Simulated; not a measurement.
# Formation energy of YAs (PbO-type structure)

Level of theory: DFT, PBE, scalar-relativistic, no spin polarisation; plane waves to 420 eV with PAW datasets, 8×8×10 k-mesh, Gaussian smearing of 0.05 eV; PAW files: the program's generated set soft_2.

This is a trial structure; measured cells of the compound in the Crystallography Open Database are in space group Fm-3m (rock salt).

It takes space group P4/nmm (No. 129, tetragonal). Conventional cell: a = 5.199 Å, b = 5.199 Å, c = 3.419 Å, α = 90.00°, β = 90.00°, γ = 90.00°. Y (site symmetry 4mm) has 8 As at 2.91 to 3.34 Å as nearest neighbours. Around As (site symmetry -4m2) lie 8 Y at 2.91 to 3.34 Å. (Neighbours are counted to 15 % beyond the shortest distance.)

The elements were computed in their standard states with the same datasets, cutoff and functional. Absolute energies hang on the potentials; compare differences alone.

Energy of the relaxed cell (4 atoms, smearing extrapolated to zero): -17413.991 eV. Elements, in eV/atom: Y -3848.670, As -4856.136.

Problem. What is the formation energy?

Solution. [-17413.991 − (2 × -3848.670 + 2 × -4856.136)] / 4 = -1.09 eV/atom, or -106 kJ per mole of atoms.

The value is for 0 K, without zero-point energy. A negative value shows stability against the elements alone, not against other compounds or structures.

Bader charges against formal ones: Y +1.53 (+3), As −1.53 (−3). The cations give up 51 % of the formal charge; Bader charges stay under formal ones because the anions' density reaches into the cations' basins, the more so the higher the formal charge and the softer the anion.

Formal charges Y³⁺, As³⁻ balance and leave closed shells on every ion, yet the run finds no gap: the anions' valence bands overlap the cations' empty bands by 0.5 eV on the mesh. A better functional would shrink the overlap, but with one this large it would likely leave a semimetal or metal.

Timing: the PBE single point behind this (4 atoms in its input) needed 83 s of wall time on 2 threads (processor not recorded). The command was `dft run input.yaml --threads 2 --pin off --max-ram 2662MiB --backend cpu --events-out ev --progress --plain --runs-dir out`. The program was a development build.
